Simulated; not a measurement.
The elements of this relaxed trial crystal are hidden behind letters.

```
lattice vectors (Å)
   6.4155    0.0000    0.0000
  -3.2078    5.5560    0.0000
   0.0000    0.0000    2.8563
fractional positions
X 0.6667 0.3333 0.0000
X 0.0494 0.5247 0.5000
X 0.4753 0.5247 0.5000
X 0.4753 0.9506 0.5000
Z 0.3333 0.6667 0.0000
Q 0.0000 0.0000 0.0000
```

Level of theory: DFT PBE, scalar-relativistic, plane waves, PAW. Cutoff 420 eV, Γ-centred 6×6×14 mesh (6-atom cell), Gaussian smearing of 0.10 eV, no spin polarisation.

```
Space group                               : P-6m2 (No. 187)
Conventional cell                         : a = 6.416 Å, c = 2.856 Å
Volume per atom                           : 16.97 Å³
Density                                   : 2.30 g/cm³
Energy over the elements                  : −0.04 eV/atom
Gap on the 6×6×14 mesh of the 6-atom cell : 0 eV (a metal)
```

Energies are uncorrected and count from the elements' standard states at the same level.

**Question.** X is a p-block element of period 3, Z is a p-block element of period 2 and Q is a p-block element of period 2. Which elements are they?

**Answer.** X = Al, Z = N, Q = F, so the formula is Al4NF. Density times volume gives a mean mass of 2.30 × 16.97/1.6605 = 23.5 u per atom, and this set has 23.5 u. Al on a site of symmetry -6m2 is surrounded by 6 Al at 2.56 Å and 2 Al at 2.86 Å; around N lie 6 Al at 2.13 Å; around F lie 2 F at 2.86 Å (long against covalent radii, as for large ions); 1 more site not described. Swapping N and F leaves the mass as it is, so only the distances can place them.

Symmetry constrained the relaxation, so the result can be a saddle point. Another cell of Al4NF relaxed alike, in P-43m, lies 0.35 eV/atom lower, so this cell isn't the stable form at this level.

Wall times with 6 atoms in the input, where recorded: PBE single point (3 runs), 7 to 29 s each; PBE cell relaxation (4 runs), 33 s to 4.2 min each. They ran on one thread of Intel Xeon at 2.5 GHz (Skylake/Cascade Lake). Launch command: `dft run input.yaml --threads 1 --pin off --max-ram 2560MiB --backend cpu --events-out ev --progress --plain --runs-dir out`. Each time covers all that its run computed. The hosts were shared, so the times are rough. The program was a development build.
